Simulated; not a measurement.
All numbers below come from an electronic-structure code, DFT PBE, scalar-relativistic, plane waves, PAW. Settings: cutoff 420 eV, Γ-centred meshes spaced at most about 0.3 Å⁻¹, and about 0.25 Å⁻¹ or finer for metals (2π included), Gaussian smearing. No spin polarisation.

These are static total energies at zero pressure.

Compare these two cells of RbMg3, each relaxed at this level.

A.

```
Rb Mg
1.0
     5.17466    0.00000    0.00000
     0.00000    5.17466    0.00000
     0.00000    0.00000    5.17466
Rb Mg
1 3
Direct
  0.00000 0.00000 0.00000
  0.50000 0.00000 0.50000
  0.00000 0.50000 0.50000
  0.50000 0.50000 0.00000
```

B.

```
Rb Mg
1.0
     0.00000    4.02827    4.02827
     4.02827    0.00000    4.02827
     4.02827    4.02827    0.00000
Rb Mg
1 3
Direct
  0.00000 0.00000 0.00000
  0.50000 0.50000 0.50000
  0.25000 0.25000 0.25000
  0.75000 0.75000 0.75000
```

Question: Which would you expect to be lower, and how large is the difference?

Answer: B is lower, by 50 meV/atom. A has the Cu3Au (L1_2) type, space group Pm-3m (No. 221), 34.6 Å³/atom and no gap on its mesh; B has the BiF3 (D0_3) type, space group Fm-3m (No. 225), 32.7 Å³/atom and no gap. Counting all near atoms (those within 1.25 times the shortest distance at each site; a plus sign parts nearer from farther groups), A has Rb 12, Mg 12 and B has Rb 8+6, Mg 8+6. The denser one is the lower, and pressure would at first widen the difference. Even the lower one lies +0.30 eV/atom against the reference forms of the elements (uncorrected), so neither is stable at this level. Both come from invented guesses.

Cells relaxed within their symmetry can be saddle points.
